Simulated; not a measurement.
Computed with DFT PBE, scalar-relativistic, plane waves, PAW. All cells share a 420 eV cutoff and Γ-centred k meshes spaced about 0.3 Å⁻¹ or finer (0.25 for metals, 2π included). No spin polarisation. Cell and atoms relax within the symmetry of the start, first on a coarse mesh.

One candidate of a structure search for MgZn4O was a cell proposed by chemical analogy (P3m1), with a guessed size:

```
CELL_PARAMETERS angstrom
2.95000 0.00000 0.00000
-1.47500 2.55477 0.00000
0.00000 0.00000 10.67000
ATOMIC_POSITIONS crystal
Mg 0.33333 0.66667 0.10000
Zn 0.66667 0.33333 0.90000
Zn 0.33333 0.66667 0.52000
Zn 0.00000 0.00000 0.71000
Zn 0.00000 0.00000 0.32000
O 0.00000 0.00000 0.00000
```

Question: Where does the relaxation end?

Answer: It goes from P3m1 at 13.4 Å³/atom to P3m1 at 14.6 Å³/atom. Conventional cell: a = 3.007 Å, c = 11.185 Å. Mg has 3 O at 2.00 Å, 6 Zn at 2.96–3.14 Å and 6 Mg at 3.01 Å; Zn on its first site has 3 O at 2.37 Å, 3 Zn at 2.66 Å, 6 Zn at 3.01 Å and 3 Mg at 3.14 Å; Zn on its second site has 6 Zn at 2.70–2.71 Å and 6 Zn at 3.01 Å; O is surrounded by 3 Mg at 2.00 Å, 3 Zn at 2.37 Å, 6 O at 3.01 Å and 1 Zn at 3.40 Å; 2 more sites not described.

```yaml
crystal:
  lattice:
    - [3.00716, 0.00000, 0.00000]
    - [-1.50358, 2.60428, 0.00000]
    - [0.00000, 0.00000, 11.18496]
  atoms:
    - { symbol: Mg, position: [0.33333, 0.66667, 0.11171] }
    - { symbol: Zn, position: [0.66667, 0.33333, 0.87830] }
    - { symbol: Zn, position: [0.33333, 0.66667, 0.51313] }
    - { symbol: Zn, position: [0.00000, 0.00000, 0.69784] }
    - { symbol: Zn, position: [0.00000, 0.00000, 0.32654] }
    - { symbol: O, position: [0.00000, 0.00000, 0.02249] }
```

Question: How far does this end lie above the lowest MgZn4O cell of the search, and what is that cell?

Answer: It lies 193 meV/atom above the lowest cell, which is no proven ground state. Space group P4/nmm (No. 129), tetragonal, a = 2.882 Å, c = 20.509 Å. Mg has 4 O at 2.04 Å, 1 O at 2.22 Å, 8 Mg at 2.88–3.02 Å and 4 Zn at 3.38 Å; around Zn on its first site lie 12 Zn at 2.72–2.88 Å; Zn on its second site has 12 Zn at 2.76–2.88 Å; O has 4 Mg at 2.04 Å, 1 Mg at 2.22 Å and 1 Zn at 2.71 Å; 2 more sites not described. Counting Mg or Zn atoms around O (for each partner element, those within 1.25 times its shortest distance or 1.15 times the sum of covalent radii, where it is the nearest in units of that sum or under 1.3; a plus sign parts groups by distance over the sum of covalent radii), the guess's end has O 3+3 and the lowest cell has O 5. The lowest cell has 14.2 Å³/atom and no gap on its mesh; the guess's end has none either.

Trial moments fell under 0.15 μB along the way in P3m1; another start might hold them. The guess's end is held by its symmetry and can be a saddle point. Some types were kept out of the candidates beforehand, so the set may lack a known form.

Both cells separate an Mg–O part from zinc-rich metallic layers, but the lowest cell does so more completely. There oxygen has five Mg neighbours, and its nearest Zn, at 2.71 Å, is too far away for a normal Zn–O bond. In the guess's end oxygen keeps only three Mg at 2.00 Å, and the three Zn at 2.37 Å are weakly bound at best. Magnesium is the more electropositive metal and binds oxide more strongly, so replacing Zn–O contacts with Mg–O ones probably accounts for much of the 193 meV/atom. Formally, Mg supplies the two electrons oxygen needs and zinc stays close to zero-valent, which fits the absence of a gap in both cells.

The Mg–O distances of 2.04 and 2.22 Å in the lowest cell lie on either side of the bulk rocksalt MgO value, which suggests an oxide layer compressed in-plane to match the zinc and stretched along the normal. Whether this layered arrangement would survive against separation into bulk MgO and zinc metal is not shown.

Wall times, where recorded: PBE single point (2 runs, 6 atoms), 36 to 37 s each; PBE cell relaxation (3 runs, 6 to 12 atoms), 86 s to 15 min each. They ran on one thread of Intel Xeon at 2.5 GHz (Skylake/Cascade Lake). Launch command: `dft run input.yaml --threads 1 --pin off --max-ram 2560MiB --backend cpu --events-out ev --progress --plain --runs-dir out`. The times give a sense of scale, and aren't a controlled comparison. The hosts were shared, and the program was a development build.
